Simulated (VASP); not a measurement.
**MgSe in VASP 6.6.1, single-point calculation**

INCAR

```
LREAL = .FALSE.
SIGMA = 0.02
NELM = 120
PREC = Accurate
LWAVE = .FALSE.
ISMEAR = -1
LASPH = .TRUE.
IBRION = -1
LCHARG = .FALSE.
EDIFF = 1E-7
GGA = PE
ISIF = 2
NSW = 0
NBANDS = 11
ENCUT = 700
```

KPOINTS

```
KPOINTS created by Atomic Simulation Environment
0
Gamma
5 5 5
0 0 0
```

POSCAR

```
Mg Se
 1.0000000000000000
     0.0000000000000000    2.8545998267999999    2.8545998267999999
     2.8545998267999999    0.0000000000000000    2.8545998267999999
     2.8545998267999999    2.8545998267999999    0.0000000000000000
 Mg  Se
   1   1
Cartesian
  0.0000000000000000  0.0000000000000000  0.0000000000000000
  1.4272999134000000  1.4272999134000000  1.4272999134000000
```

The recommended PBE PAW datasets give the neutral cell 8 valence electrons.

Command

```
mpirun -np 1 vasp_std
```

OSZICAR

```
N       E                     dE             d eps       ncg     rms          rms(c)
DAV:   1     0.337523101395E+02    0.33752E+02   -0.37835E+03   220   0.728E+02
DAV:   2    -0.521500670449E+01   -0.38967E+02   -0.37625E+02   274   0.106E+02
DAV:   3    -0.765686389283E+01   -0.24419E+01   -0.24375E+01   271   0.299E+01
DAV:   4    -0.767542792727E+01   -0.18564E-01   -0.18563E-01   244   0.298E+00
DAV:   5    -0.767557164770E+01   -0.14372E-03   -0.14372E-03   273   0.271E-01    0.317E+00
DAV:   6    -0.737018753011E+01    0.30538E+00   -0.58273E-01   241   0.283E+00    0.200E+00
DAV:   7    -0.733132999025E+01    0.38858E-01   -0.25768E-01   232   0.201E+00    0.109E+00
DAV:   8    -0.733606352962E+01   -0.47335E-02   -0.11851E-02   241   0.594E-01    0.360E-01
DAV:   9    -0.733590165668E+01    0.16187E-03   -0.35739E-04   259   0.972E-02    0.175E-01
DAV:  10    -0.733599782315E+01   -0.96166E-04   -0.33934E-04   241   0.830E-02    0.309E-02
DAV:  11    -0.733599931615E+01   -0.14930E-05   -0.49486E-05   250   0.278E-02    0.194E-02
DAV:  12    -0.733600080665E+01   -0.14905E-05   -0.38015E-06   244   0.922E-03    0.190E-03
DAV:  13    -0.733600085382E+01   -0.47164E-07   -0.65439E-08   250   0.142E-03
   1 F= -.73360009E+01 E0= -.73360009E+01  d E =-.424477E-11
```

From OUTCAR

```
k-points           NKPTS =     10   k-points in BZ     NKDIM =     10   number of bands    NBANDS=     11

   NELECT =       8.0000    total number of electrons

   dimension x,y,z NGX =    36 NGY =   36 NGZ =   36
   dimension x,y,z NGXF=    72 NGYF=   72 NGZF=   72

  energy-cutoff  :      700.00
  volume of cell :       46.52
      direct lattice vectors                 reciprocal lattice vectors
     0.000000000  2.854599827  2.854599827    -0.175155899  0.175155899  0.175155899
     2.854599827  0.000000000  2.854599827     0.175155899 -0.175155899  0.175155899
     2.854599827  2.854599827  0.000000000     0.175155899  0.175155899 -0.175155899

 k-points in reciprocal lattice and weights: KPOINTS created by Atomic Simulation Env
   0.00000000  0.00000000  0.00000000       0.008
   0.20000000  0.00000000  0.00000000       0.064
   0.40000000  0.00000000  0.00000000       0.064
   0.20000000  0.20000000  0.00000000       0.048
   0.40000000  0.20000000  0.00000000       0.192
  -0.40000000  0.20000000  0.00000000       0.192
  -0.20000000  0.20000000  0.00000000       0.096
   0.40000000  0.40000000  0.00000000       0.048
   ...

 E-fermi :   1.8894

 k-point     1 :       0.0000    0.0000    0.0000
  band No.  band energies     occupation
      1     -10.5887      2.00000
      2       1.4416      2.00000
      3       1.4416      2.00000
      4       1.4416      2.00000
      5       4.6400      0.00000
      6       8.8633      0.00000
      7       8.8633      0.00000
      8       8.8633      0.00000
      9      12.0261      0.00000
     10      12.0261      0.00000
     11      13.9450      0.00000

 k-point     2 :       0.2000    0.0000    0.0000
  band No.  band energies     occupation
      1     -10.3609      2.00000
      2      -0.2381      2.00000
      3       1.2843      2.00000
      4       1.2843      2.00000
      5       5.9623      0.00000
      6       8.8568      0.00000
      7       9.1654      0.00000
      8       9.1654      0.00000
      9      11.2658      0.00000
     10      11.2658      0.00000
     11      13.0553      0.00000

 k-point     3 :       0.4000    0.0000    0.0000
  band No.  band energies     occupation
      1      -9.9328      2.00000
      2      -1.9654      2.00000
      3       1.0624      2.00000
      4       1.0624      2.00000
      5       6.1160      0.00000
      6       8.6509      0.00000
      7       8.6509      0.00000
      8       9.9927      0.00000
      9      13.2228      0.00000
     10      13.2735      0.00000
     11      13.2735      0.00000

 k-point     4 :       0.2000    0.2000    0.0000
  band No.  band energies     occupation
      1     -10.2853      2.00000
      2      -0.1655      2.00000
      3       0.9214      2.00000
      4       0.9214      2.00000
      5       6.3979      0.00000
      6       7.7068      0.00000
      7       9.4989      0.00000
      8      10.0838      0.00000
      9      10.0838      0.00000
     10      12.7216      0.00000
     11      15.6971      0.00000

 k-point     5 :       0.4000    0.2000    0.0000
  band No.  band energies     occupation
      1      -9.9160      2.00000
      2      -1.4351      2.00000
      3       0.3848      2.00000
      4       0.6613      2.00000
      5       6.4298      0.00000
      6       8.0486      0.00000
      7       9.0800      0.00000
      8      10.1455      0.00000
      9      12.4228      0.00000
     10      14.2913      0.00000
     11      14.8957      0.00000

 ...

  Total        2.5929542      2.5929542      2.5929542      0.0000000     -0.0000000     -0.0000000
  in kB       89.2975883     89.2975883     89.2975883      0.0000000     -0.0000000     -0.0000000
  external PRESSURE =      89.2975883 kB  Pullay stress =       0.0000000 kB

 POSITION                                       TOTAL-FORCE (eV/Angst)
 -----------------------------------------------------------------------------------
      0.00000      0.00000      0.00000         0.000000      0.000000      0.000000
      1.42730      1.42730      1.42730        -0.000000     -0.000000     -0.000000
 -----------------------------------------------------------------------------------
    total drift:                                0.000000      0.000000      0.000000

  FREE ENERGIE OF THE ION-ELECTRON SYSTEM (eV)
  ---------------------------------------------------
  free  energy   TOTEN  =        -7.3360008538 eV

  energy  without entropy=       -7.3360008538  energy(sigma->0) =       -7.33600085
```

It converged. Results: gap between bands v and c on the k mesh 3.20 eV; least direct gap on the k mesh 3.20 eV; pressure 8.9 GPa. Band v is the last that the valence electrons fill when counted band by band, and c is the next.

On sound settings PBE gives a gap of 3.20 eV on its mesh and a pressure of 8.9 GPa for the intended cell.

The run took about 8.2 s on one core of a shared host (Intel Xeon Platinum 8488C) and held 0.2 GiB at most.
